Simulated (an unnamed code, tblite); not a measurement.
## A script for Sr2MgSe3 (GFN2-xTB)

These are simulated results from tblite 0.8.0, not measurements. The cell was built from a prototype and was relaxed with r2SCAN in plane waves (unnamed code). It may be hypothetical. All runs are without spin polarisation.

Space group I4/mmm (No. 139), tetragonal; conventional cell a = 4.319 Å, c = 17.881 Å, 27.79 Å³ an atom. Mg is surrounded by 6 Se at 2.80–3.05 Å; Se is surrounded by 1 Mg at 2.80 Å and 5 Sr at 3.06–3.19 Å; Sr is surrounded by 6 Se at 2.95–3.19 Å; Se is surrounded by 2 Sr at 2.95 Å and 4 Mg at 3.05 Å.

tblite solves periodic systems at the zone centre alone, so the script builds a cluster of 2×2×1 conventional cells (48 atoms), which folds in a coarse mesh of k points.

Input script:

```python
import json
from ase import Atoms
from ase.build import make_supercell
from ase.units import Bohr, GPa, Hartree
from tblite.interface import Calculator

atoms = Atoms(['Mg', 'Se', 'Sr', 'Se', 'Sr', 'Se'],
              cell=[[-2.15942586, 2.15942586, 8.94040479], [2.15942586, -2.15942586, 8.94040479], [2.15942586, 2.15942586, -8.94040479]],
              scaled_positions=[[0.0, 0.0, 0.0], [0.84340506, 0.84340506, 0.0], [0.335212435, 0.335212435, 0.0], [0.15659494, 0.15659494, 0.0], [0.664787565, 0.664787565, 0.0], [0.5, 0.5, 0.0]],
              pbc=True)
cluster = make_supercell(atoms, [[0, 2, 2], [2, 0, 2], [1, 1, 0]])
calc = Calculator('GFN2-xTB', cluster.numbers, cluster.positions / Bohr, lattice=cluster.cell[:] / Bohr, periodic=cluster.pbc)
calc.set('temperature', 0.02 / Hartree)
calc.set('max-iter', 150)
res = calc.singlepoint()
levels = res.get('orbital-energies') * Hartree
nv = round(res.get('orbital-occupations').sum() / 2)
cells = len(cluster) // len(atoms)
out = {'energy_per_cell': res.get('energy') * Hartree / cells, 'homo': levels[nv - 1], 'lumo': levels[nv],
       'stress': (-res.get('virial') * Hartree / cluster.get_volume() / GPa).tolist(), 'charges': res.get('charges')[:len(atoms)].tolist(), 'electrons': 2 * nv / cells}
json.dump(out, open('results.json', 'w'))
for key, value in out.items():
    print(key, value)
```

Command: `python run.py`.

Output:

```
------------------------------------------------------------
  cycle        total energy    energy error   density error
------------------------------------------------------------
      1     -82.19386628298  -8.2304445E+01   5.6149240E-01
      2     -87.95008492031  -5.7562186E+00   1.0195793E+00
      3     -90.08723652441  -2.1371516E+00   4.4821704E-01
      4     -90.16845861820  -8.1222094E-02   4.0889140E-01
      5     -91.13243257262  -9.6397395E-01   2.3066573E-01
      6     -90.15471541637   9.7771716E-01   2.9038821E-01
      7     -91.12760522982  -9.7288981E-01   6.1456877E-02
      8     -91.13763892065  -1.0033691E-02   6.9914177E-02
      9     -91.16214812349  -2.4509203E-02   5.1721942E-02
     10     -91.18257975339  -2.0431630E-02   2.1118360E-02
     11     -91.18308030473  -5.0055134E-04   1.5516453E-02
     12     -91.18219132887   8.8897587E-04   1.0813154E-02
     13     -91.18457566031  -2.3843314E-03   1.3238709E-02
     14     -91.18463135017  -5.5689859E-05   1.3979717E-02
     15     -91.18305234323   1.5790069E-03   1.5321453E-02
     16     -91.18473479872  -1.6824555E-03   7.7026231E-03
     17     -91.18456497177   1.6982695E-04   5.6798555E-03
     18     -91.18460849548  -4.3523709E-05   5.3602898E-03
     19     -91.18449023812   1.1825736E-04   6.0497540E-03
     20     -91.18460509589  -1.1485777E-04   4.9361619E-03
     21     -91.18472344943  -1.1835354E-04   3.9035945E-03
     22     -91.18473463194  -1.1182504E-05   3.7991256E-03
     23     -91.18472614709   8.4848474E-06   3.8615789E-03
     24     -91.18484060351  -1.1445642E-04   2.5103145E-03
     25     -91.18490254671  -6.1943206E-05   1.2898397E-03
     26     -91.18491484063  -1.2293919E-05   7.8151368E-04
     27     -91.18491472950   1.1113714E-07   7.9280409E-04
     28     -91.18491605064  -1.3211465E-06   7.3800882E-04
     29     -91.18491767552  -1.6248735E-06   3.5615853E-04
     30     -91.18491801732  -3.4180331E-07   2.6293465E-04
     31     -91.18491845681  -4.3949234E-07   8.5124570E-05
     32     -91.18491847298  -1.6169068E-08   4.6225950E-05
     33     -91.18491847435  -1.3720722E-09   4.0352541E-05
     34     -91.18491847246   1.8968080E-09   1.2071981E-05
------------------------------------------------------------

energy_per_cell -310.15850201930715
homo -11.156905878050212
lumo -10.449139976076175
stress [[1.8872213636624071, 2.094238904580148e-07, 3.779163327673235e-07], [2.0942389047947857e-07, 1.887221363660644, 3.77722495546494e-07], [3.7791633274750157e-07, 3.7772249555640225e-07, -2.860171824053046]]
charges [0.5965466092158213, -0.7704292739180377, 0.7914914644833024, -0.7704294189412064, 0.7914899308992482, -0.63866803232172]
electrons 24.0
```

The cycle table is in hartree for the whole cluster, and the lines after it are in eV (the energy for one cell). The printed stress is in GPa and positive in compression, and the pressure is its mean diagonal.

GFN2-xTB gives a gap of 0.71 eV. On the same cell, plane-wave PBE (unnamed code, 8×8×8 k points and the special points) gives a gap of 1.88 eV and r2SCAN a gap of 2.59 eV; on shared hosts these took about 27 and 55 core-seconds on the 6-atom cell. Semilocal gaps usually lie below measured ones. xTB was fitted to molecules, so gaps, charges and pressures of solids can be far off, and the gap also depends on the size of the cluster.

The same script was run on cells scaled at fixed shape and fractional coordinates:

| volume (Å³/atom) | energy (meV/atom) | pressure (GPa, positive in compression) | gap (eV) |
| --- | --- | --- | --- |
| 24.46 | 44.9 | 4.49 | 1.19 |
| 26.13 | 11.6 | 2.00 | 1.00 |
| 27.79 | 0.0 | 0.30 | 0.71 |
| 29.46 | 2.8 | -0.74 | 0.43 |
| 31.13 | -24.0 | -1.74 | 0.19 |

The pressure crosses zero near 28.3 Å³/atom, but the curve is too rough for a fit. Between some volumes the energy jumps against the pressure, likely to another self-consistent state.

xTB was fitted mostly to molecules, and a small cluster samples few k points, so gaps, pressures and kinks along a curve can be far from a solid's.

Spin-orbit coupling is left out.
